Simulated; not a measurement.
Computed with an electronic-structure code, DFT PBE, scalar-relativistic, plane waves, PAW. Cutoff 420 eV, Γ-centred meshes of about 0.25 Å⁻¹ or finer for metals and 0.3 Å⁻¹ for insulators (2π included), Gaussian smearing. No spin polarisation.

Temperature and zero-point effects are left out.

Two relaxed structures of SnC4:

1.

```
Sn C
1.0
     4.91733    0.00000    0.00000
    -2.45866    4.25853    0.00000
     0.00000    0.00000    9.25454
Sn C
2 8
Direct
  0.00000 0.00000 0.46373
  0.33333 0.66667 0.54161
  0.33333 0.66667 0.99913
  0.16665 0.83335 0.99933
  0.66670 0.83335 0.99933
  0.16665 0.33330 0.99933
  0.66667 0.33333 0.99936
  0.83333 0.16667 0.99940
  0.83333 0.66666 0.99940
  0.33334 0.16667 0.99940
```

2.

```
Sn C
1.0
     4.28350    0.00000    0.00000
    -2.14175    3.70962    0.00000
     0.00000    0.00000   15.89314
Sn C
3 12
Cartesian
  0.0000 0.0000 7.9466
  2.1417 1.2365 9.5375
  0.0000 2.4731 6.3556
  3.5696 1.2366 2.2431
  0.7139 1.2366 2.2431
  1.4279 0.0000 2.2431
  2.8556 0.0000 2.2431
  1.4278 2.4730 2.2431
  2.8557 2.4730 2.2431
  0.7139 1.2366 13.6500
  -0.7139 3.7096 13.6500
  -0.7139 1.2366 13.6500
  0.7139 3.7096 13.6500
  1.4278 2.4731 13.6500
  -1.4278 2.4731 13.6500
```

Question: Which would you expect to be lower, and how large is the difference?

Answer: Cell 2 is lower, by 21 meV/atom. Cell 1 has space group P3m1 (No. 156), 19.4 Å³/atom and no gap on its mesh; cell 2 has space group P-3m1 (No. 164), 16.8 Å³/atom and no gap. Counting C atoms around Sn (those within 1.25 times the shortest such distance or 1.15 times the sum of covalent radii; a plus sign parts nearer from farther groups; the shortest distance is added where it exceeds 1.18 times the sum of covalent radii; a slash parts the counts of unlike sites), cell 1 has Sn 4+13 from 4.2 Å/6+12 from 4.5 Å and cell 2 has Sn 6+6 from 4.4 Å/48 from 5.9 Å. Cell 1 and cell 2 both hold C–C nets. Even the lower one lies +0.08 eV/atom against the reference forms of the elements (uncorrected), so neither is stable at this level. In cell 1, Sn on its first site has 3 Sn at 2.93 Å; Sn on its second site has 3 Sn at 2.93 Å; around C on a site of symmetry 3m lie 3 C at 1.42 Å; 3 more sites not described. In cell 2, around Sn on a site of symmetry -3m lie 6 Sn at 2.94 Å; around Sn on a site of symmetry 3m lie 3 Sn at 2.94 Å; around C lie 3 C at 1.43 Å. Both come from trial cells of a structure search.

The k mesh leaves some 4 meV/atom of noise in the energy of each metallic cell. No dispersion correction is applied, so the spacing and binding between layers, chains or molecules are poorly described (P3m1, P-3m1), and this can change margins and order among such cells. With atoms moved at random, cell 2 came back. Cell 1 had no clear such test and can be a saddle point.

Of two of the runs behind this (PBE cell relaxation; inputs of 10 to 15 atoms), the shorter took 60 s of wall time and the longer 2.7 min, on one thread of Intel Xeon at 2.5 GHz (Skylake/Cascade Lake). Launch command: `dft run input.yaml --threads 1 --pin off --max-ram 2560MiB --backend cpu --events-out ev --progress --plain --runs-dir out`. The hosts were shared with other jobs. The program was a development build.
